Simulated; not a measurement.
Theory: DFT PBE, scalar-relativistic, plane waves, PAW. All cells share a 420 eV cutoff and Γ-centred k meshes spaced at most about 0.3 Å⁻¹ (about 0.25 or finer for metals, 2π included). No spin polarisation.

These are static total energies at zero pressure.

Compare these two cells of SiTe5, each relaxed at this level.

A.

```
CELL_PARAMETERS angstrom
3.92131 0.00000 0.00000
-1.96065 3.39595 0.00000
0.00000 0.00000 12.90803
ATOMIC_POSITIONS crystal
Si 0.66667 0.33333 0.00000
Te 0.00000 0.00000 0.86198
Te 0.66667 0.33333 0.67059
Te 0.00000 0.00000 0.50000
Te 0.66667 0.33333 0.32941
Te 0.00000 0.00000 0.13802
```

B.

```
CELL_PARAMETERS angstrom
5.55240 0.00000 0.00000
-2.77620 4.80852 0.00000
0.00000 0.00000 6.31688
ATOMIC_POSITIONS crystal
Si 0.00000 0.00000 0.50000
Te 0.33333 0.66667 0.27410
Te 0.66667 0.33333 0.27410
Te 0.66667 0.33333 0.72590
Te 0.33333 0.66667 0.72590
Te 0.00000 0.00000 0.00000
```

Question: Which form is favoured at zero pressure, and by what margin per atom?

Answer: A is lower, by 230 meV/atom. A has space group P-6m2 (No. 187), 28.6 Å³/atom and no gap on its mesh; B has space group P6/mmm (No. 191), 28.1 Å³/atom and no gap. Counting Te atoms around Si (those within 1.25 times the shortest such distance or 1.15 times the sum of covalent radii, 1.27 where that leaves under three; a plus sign parts nearer from farther groups; the shortest distance is added where it exceeds 1.18 times the sum of covalent radii), A has Si 6 and B has Si 2+12 from 3.2 Å. B holds Te–Te pairs (shortest 2.85 Å); in A the shortest Te–Te distance is 3.16 Å, near bonding range too. Even the lower one lies +0.24 eV/atom against the reference forms of the elements (uncorrected), so neither is stable at this level. Both come from invented guesses.

Spin–orbit coupling, which can matter for Te, is left out. Cells relaxed within their symmetry can be saddle points.
